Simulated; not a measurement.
**F started at a second open point in cubic perovskite KTaO3, 41 atoms, charge −1**

All numbers come from an electronic-structure code (PAW, plane waves, no spin–orbit coupling) at the single k point (¼, ¼, ¼) without its symmetry partners. The atoms were relaxed with PBEsol in a fixed cell; other functionals are single points on those atoms unless said otherwise. The valence top and gap of the host come from its small cell on a dense mesh, with the band extrema sought between the mesh points, lined up by the mean potential, PBEsol gap 2.13 eV, HSE06 gap 3.59 eV, r²SCAN gap 2.63 eV. The charge correction uses an assumed dielectric constant of 200.

Cell: a = 7.971 Å, b = 7.971 Å, c = 7.971 Å, α = 90.00°, β = 90.00°, γ = 90.00°.

Nearest atoms after relaxation, from the placed atom (for vacancies from the middle of the vacant sites): Ta at 2.10 Å, O at 2.14 Å, O at 2.27 Å, K at 2.32 Å, K at 2.33 Å, O at 2.34 Å, Ta at 2.39 Å, O at 2.74 Å.

Chemical potentials μ are those of reference phases of the elements at zero temperature by the same functional (the usual solids, diamond for C, grey Sn, and the molecules H2, N2, O2, F2, Cl2, Br2 and S8).

```csv
functional,E(defect) − E(host) − Σ nμ + q·E_VBM (eV),monopole (eV),alignment (eV),formation energy at E_F = VBM (eV),moment (μB),"wall time, shared host"
PBEsol,1.92,0.01,-0.03,1.90,0 (no spin),42 s on NVIDIA H100 (relaxation)
HSE06,3.26,0.01,-0.03,3.24,0 (no spin),24 s on NVIDIA H100
r²SCAN,2.22,0.01,-0.03,2.20,0 (no spin),9.9 s on NVIDIA H100
```

Question: How does the monopole term follow by hand for this cubic cell?

Answer: q²·α·e²/(4πε₀)/(2εL) with the Madelung constant α = 2.837 and e²/4πε₀ = 14.40 eV·Å: 1 × 2.837 × 14.40 / (2 × 200 × 7.971) = 0.01 eV.

HSE06 one-electron levels near the gap (the ten most localised at most), from the host's valence top, not corrected for the charge's images:

```tsv
level (eV)	spin	filling	atoms sharing it	element of the atom with most weight
-0.26	both	2.00	11.9	O
-0.18	both	2.00	15.9	spread
-0.14	both	2.00	18.0	spread
-0.10	both	2.00	14.1	spread
-0.07	both	2.00	13.3	spread
0.15	both	2.00	6.2	O
0.70	both	2.00	6.3	O
```

r²SCAN one-electron levels near the gap (the ten most localised at most), from the host's valence top, not corrected for the charge's images:

| level (eV) | spin | filling | atoms sharing it | element of the atom with most weight |
| --- | --- | --- | --- | --- |
| -0.28 | both | 2.00 | 8.1 | O |
| -0.24 | both | 2.00 | 12.6 | spread |
| -0.17 | both | 2.00 | 15.8 | spread |
| -0.12 | both | 2.00 | 18.2 | spread |
| -0.09 | both | 2.00 | 16.2 | spread |
| -0.02 | both | 2.00 | 9.0 | O |
| 0.23 | both | 2.00 | 6.1 | O |
| 0.78 | both | 2.00 | 5.8 | O |

All elements are taken at their own reference at once; growth conditions shift these energies, within the limits that competing phases set.

The ideal cubic host may itself distort, and that gain is in these energies.

One k point and a cell of this size can leave errors of several tenths of an eV in such numbers.
